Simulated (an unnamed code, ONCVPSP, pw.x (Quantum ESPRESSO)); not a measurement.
# niobium (Nb): does the ONCV potential hold in the solid?

ONCVPSP 4.0.1.1 (patched build) input, shortened (lines: element, Z, core and valence counts, functional; n l f; lmax; l rc ep ncon nbas qcut; lloc lpopt rc5 dvloc0; l nproj debl; icmod fcfact rcfact), LDA (Perdew-Wang 92), scalar-relativistic:

```
  Nb 41.00    6    4  -001012      upf
    1    0    2.00
    2    0    2.00
    2    1    6.00
    3    0    2.00
    3    1    6.00
    3    2   10.00
    4    0    2.00
    4    1    6.00
    4    2    4.00
    5    0    1.00
    2
    0    2.05    0.00    3    7    7.30
    1    2.10    0.00    3    6    7.30
    2    2.55    0.00    3    8    5.90
    4    5    1.55    0.00
    0    2    2.00
    1    2    2.10
    2    3    0.60
    0    0.00    0.00
```

Atomic tests: cutoffs needed: 16 Ha and 19 Ha (the cutoffs (Ha) at which the residual kinetic energy of the hardest occupied pseudo-wave falls to 1 and 0.1 mHa per electron); ghost test: no bound ghost flagged; no localised positive-energy state flagged; configuration tests: 1 of 4 tests not solved or not reliable.

Crystal test: fcc Nb in pw.x 7.5, no spin, 14³ k-points, Fermi–Dirac smearing 0.01 Ry, cutoffs 45/180 Ry. The reference is all-electron LAPW (unnamed code) with the same functional, mesh and smearing; V0 and B0 come from Birch–Murnaghan fits to the pressures at five volumes. Errors are pseudo minus all-electron; Δ is the rms difference of the E(V) curves that follow from these fits, minima aligned, over ±6 % about the mean V0. Mesh and smearing are coarse, so the numbers serve the comparison and aren't converged zero-temperature values; the lattice is a test structure that the element need not adopt.

| V (Å³/atom) | P all-electron (GPa) | P pseudo (GPa) |
| --- | --- | --- |
| 16.812 | 10.89 | 11.35 |
| 17.255 | 5.41 | 5.87 |
| 17.697 | 0.54 | 0.98 |
| 18.139 | -3.80 | -3.37 |
| 18.582 | -7.66 | -7.24 |

All-electron: a0 = 4.141 Å (V0 = 17.75 Å³/atom), B0 = 181.7 GPa.

Pseudopotential: mean pressure error (GPa): +0.44; a0 (Å): 4.144; a0 error (%): +0.08; B0 error (%): -0.6; Δ (meV/atom): 1.7. Atomic configuration tests: 1 of 4 tests not solved or not reliable.

**Question.** At the middle volume, how do free energy and pressure move when the wave cutoff is lowered (ecutrho kept at four times it)?

**Answer.**

```csv
cutoff (Ry),shift of F (meV/atom),shift of P (GPa)
20,+1754.0,-65.85
27,+208.7,-9.89
36,+13.3,-0.91
```

Input at the middle volume:

```
&control
  calculation='scf', prefix='x', pseudo_dir='./', outdir='./tmp', tstress=.true., disk_io='none'
/
&system
  ibrav=0, nat=1, ntyp=1, ecutwfc=45, ecutrho=180, nbnd=14,
  occupations='smearing', smearing='fd', degauss=0.01
/
&electrons
  conv_thr=1e-09, mixing_beta=0.4, electron_maxstep=70
/
ATOMIC_SPECIES
Nb 1.0 Nb.UPF
CELL_PARAMETERS angstrom
  0.00000000 2.06834613 2.06834613
  2.06834613 0.00000000 2.06834613
  2.06834613 2.06834613 0.00000000
ATOMIC_POSITIONS crystal
Nb 0.0000 0.0000 0.0000
K_POINTS automatic
14 14 14 0 0 0
```

```bash
pw.x < Nb.scf.in > Nb.scf.out
```

Lines of the output:

```
Message from routine setup:
     using ibrav=0 with symmetry is DISCOURAGED, use correct ibrav instead
     lattice parameter (alat)  =       5.5276  a.u.
     unit-cell volume          =     119.4253 (a.u.)^3
     number of electrons       =        13.00
     number of Kohn-Sham states=           14
     kinetic-energy cutoff     =      45.0000  Ry
     charge density cutoff     =     180.0000  Ry
     scf convergence threshold =      1.0E-09
     Exchange-correlation= SLA  PW   NOGX NOGC
     number of k points=   104  Fermi-Dirac smearing, width (Ry)=  0.0100
     iteration #  1     ecut=    45.00 Ry     beta= 0.40
     total energy              =    -114.56173558 Ry
     estimated scf accuracy    <       0.08093084 Ry
     iteration #  2     ecut=    45.00 Ry     beta= 0.40
     total energy              =    -114.56237093 Ry
     estimated scf accuracy    <       0.01102561 Ry
     iteration #  3     ecut=    45.00 Ry     beta= 0.40
     total energy              =    -114.56367653 Ry
     estimated scf accuracy    <       0.00054086 Ry
     iteration #  4     ecut=    45.00 Ry     beta= 0.40
     total energy              =    -114.56371614 Ry
     estimated scf accuracy    <       0.00001838 Ry
     iteration #  5     ecut=    45.00 Ry     beta= 0.40
     total energy              =    -114.56372043 Ry
     estimated scf accuracy    <       0.00000038 Ry
     iteration #  6     ecut=    45.00 Ry     beta= 0.40
     total energy              =    -114.56372045 Ry
     estimated scf accuracy    <          8.4E-09 Ry
     iteration #  7     ecut=    45.00 Ry     beta= 0.40
     total energy              =    -114.56372045 Ry
     estimated scf accuracy    <          4.3E-09 Ry
     iteration #  8     ecut=    45.00 Ry     beta= 0.40
     the Fermi energy is    18.4101 ev
!    total energy              =    -114.56372045 Ry
     estimated scf accuracy    <          5.5E-11 Ry
     smearing contrib. (-TS)   =      -0.00648918 Ry
     The total energy is F=E-TS. E is the sum of the following terms:
     one-electron contribution =     -16.92261562 Ry
     hartree contribution      =      15.04546952 Ry
     xc contribution           =     -13.56017510 Ry
     ewald contribution        =     -99.11991008 Ry
     convergence has been achieved in   8 iterations
          total   stress  (Ry/bohr**3)                   (kbar)     P=        9.85
     Message from routine punch:
     Nothing written, as per user request (disk_io='none')
```

The run at the middle volume (104 k-points, 8 iterations) took about 8.1 s on one core of a shared host (Intel(R) Xeon(R) 6975P-C, 192 threads, 378 GiB, load 88).
